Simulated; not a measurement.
Cd2AgAu single point

Input file of the program:

```yaml
crystal:
  lattice:
    - [-0.021126, 3.341868, 3.351898]
    - [3.3392, -0.018733, 3.349506]
    - [3.33748, 3.337756, -0.017013]
  atoms:
    - { symbol: Ag, position: [0.004794, 0.001185, 0.990914] }
    - { symbol: Cd, position: [0.265963, 0.257599, 0.231145] }
    - { symbol: Cd, position: [0.800354, 0.732015, 0.677603] }
    - { symbol: Au, position: [0.528771, 0.546471, 0.475102] }
kpoints:
  mp_grid: { grid: [5, 5, 5], shift: [0.0, 0.5, 0.0] }
magnetization:
  spin_polarized: false
scf:
  occupations: { method: fermi_dirac, width: 0.0182 }
  lower_state_search: "off"
  max_iter: 200
hamiltonian:
  pseudopotentials: { kind: paw }
  xc: pbe
basis:
  ecutwfc: 420
  fft_grid_basis: typed
output:
  forces: true
  stress: true
  eigenvalues: true
  bader: true
  populations: true
  elf: true
  write_potential: true
  volumetric_format: npy
  dos:
    e_range: [-12, 8]
    de: 0.05
    projected: { site_lists: { Ag: [Ag], Au: [Au], Cd: [Cd] } }
checkpoint:
  read: saved_state
```

The run starts from an earlier solution of this cell. 

Parts of the output:

```
Pseudopotentials: kind: paw
Pseudopotential: Ag, paw, valence charge 19, recommended cutoff 420 eV (normal), Ag.paw
Pseudopotential: Cd, paw, valence charge 20, recommended cutoff 420 eV (normal), Cd.paw
Pseudopotential: Au, paw, valence charge 19, recommended cutoff 420 eV (normal), Au.paw
Functional definition: PBE
  exchange = pbe_x(kappa = kappa, mu = beta*pi^2/3)
  correlation = pbe_c(beta = beta)
Crystal: 4 atoms, lattice volume = 75.352 Å³
Basis set: ecut = 420 eV, 1459 PW (Γ), exchange–correlation on 64×64×64 points (8 copies of the dense FFT grid, shifted against one another)
Bands: 47, of which v1, the nominal top of the filled ones, is band 39 counted from 1 (38 counted from 0)
Symmetry: 1 space group operations
Space group: P1 (ITA 1), of the structure as read, at distance tolerance 4.2e-5 Å
k-points: 63 of 125 (time reversal used)
Initial density: read from a saved state, or passed on in memory by an earlier SCF of this step, an earlier step, the calling program or the single point that the run made first
Functional: x = pbe(κ = 0.804, μ = 0.2195), c = pbe(β = 0.0667)
SCF iter   1: F=—  Δρ=8.57e-4  dr2=5.03e-4
SCF iter   2: F=—  Δρ=4.34e-4  dr2=1.34e-4
SCF iter   3: F=—  Δρ=1.47e-4  dr2=1.81e-5
SCF iter   4: F=—  Δρ=4.14e-5  dr2=1.18e-6
SCF iter   5: F=—  Δρ=1.49e-5  dr2=1.43e-7
SCF iter   6: F=-37248.9098 eV  Δρ=4.45e-6  dr2=1.21e-8
Free energy (F): -37248.9098 eV
Harris-Foulkes:  -37248.9098 eV  (|F-HF|=2.32e-9)
Internal energy: -37248.9069 eV  (E = F + TS)
E sigma→0 (E₀):  -37248.9084 eV
Entropy (-TS):   -0.0029 eV (-0.714 meV/atom)
Fermi energy:    17.0637 eV
--- Per-component energies (eV) ---
  E_band       = -1214.1840
  E_kinetic    = 2144.0637
  E_local      = -9728.2042  (includes V_loc(G=0)·N_el)
  E_nonlocal   = 217.9096
  E_hartree    = 4479.2303
  E_xc         = -768.7859
  E_vxc        = -956.7600  (∫ρ·V_xc dr)
  E_paw        = -21772.8494  (= ΣΔE_a)
  E_vpaw       = -1849.6516  (= ΣTr[D̂ρ^β])
  E_aug_tail   = 0.0017  (compensation charges beyond the density's cutoff)
  E_ewald      = -11820.2727
  E_smearing   = -0.0029  (= −TS)
--- Forces (eV/Å), atoms counted from 1 ---
  atom   1  Ag    -0.5524    -0.3270     0.4504
  atom   2  Cd    -0.0362    -0.1870     0.2651
  atom   3  Cd     1.7941     1.3173     0.5194
  atom   4  Au    -1.2054    -0.8033    -1.2349
--- Stress (GPa, compression-positive) ---
        5.6350       1.1440       2.1394
        1.1440       7.2523       0.8340
        2.1394       0.8340       7.0132
  P = ⅓ Tr σ = 6.6335 GPa (66.335 kbar)
```

Origin: a strained cell with displaced atoms, so it need not be a known compound. Caveats: the k mesh is coarse if the cell is a metal; atoms or cell far from equilibrium.

Timing: the run behind this (4 atoms in its input) took 21 s of wall time on 2 threads (processor not recorded). The program was a development build.
